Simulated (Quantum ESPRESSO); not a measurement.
Equation of state of TaSBr3 under PW91

```xyz
5
Lattice="5.0645 0.0000 0.0000 0.0000 5.0645 0.0000 0.0000 0.0000 5.0645" Properties=species:S:1:pos:R:3 pbc="T T T"
Ta    2.5323    2.5323    2.5323
S     0.0000    0.0000    0.0000
Br    2.5323    0.0000    0.0000
Br    0.0000    2.5323    0.0000
Br    0.0000    0.0000    2.5323
```

The cell comes from a database or a generator and needn't be the stable form of this composition.

The cell was scaled at fixed shape and fractions and run with Quantum ESPRESSO, GBRV 1.5 PBE, cutoff 612 eV; PW91, k mesh 5 × 5 × 5 on the cell of 5 atoms, cold occupations of 0.1 eV, no spin polarisation, no spin-orbit coupling. The potentials were made for PBE. Energies are those that the program minimises, any entropy of the smearing included.

| V (Å³/atom) | energy over the lowest row (meV/atom) |
| --- | --- |
| 24.4217 | 15.389 |
| 24.9413 | 7.093 |
| 25.4609 | ? |
| 25.9805 | 0.000 |
| 26.5001 | 0.576 |
| 27.0197 | 3.459 |
| 27.5393 | 8.468 |

Question: Fit the third-order Birch-Murnaghan form, give V0, B0 and B′, and predict the energy left open.

Answer: With y = (V0/V)^(2/3), E = E0 + (9 V0 B0/16) [(y - 1)³ B′ + (y - 1)² (6 - 4y)]. Least squares through the rows shown give V0 = 26.1231 Å³/atom, E0 = -0.088 meV, B0 = 39.43 GPa (1 eV/Å³ = 160.218 GPa) and B′ = 4.64, with a largest miss of 0.012 meV. At V = 25.4609 the form with these constants gives 2.080 meV; the run gave 2.091 meV an atom.

Cost: the PW91 equation of state behind this (5 atoms in its input) took 10 min of wall time on one thread of AMD EPYC 7R13 (Zen 3). The command was `OMP_NUM_THREADS=1 pw.x -in pw.in > pw.out`. The host was shared with other jobs, which can slow a run. Quantum ESPRESSO was version 7.5.
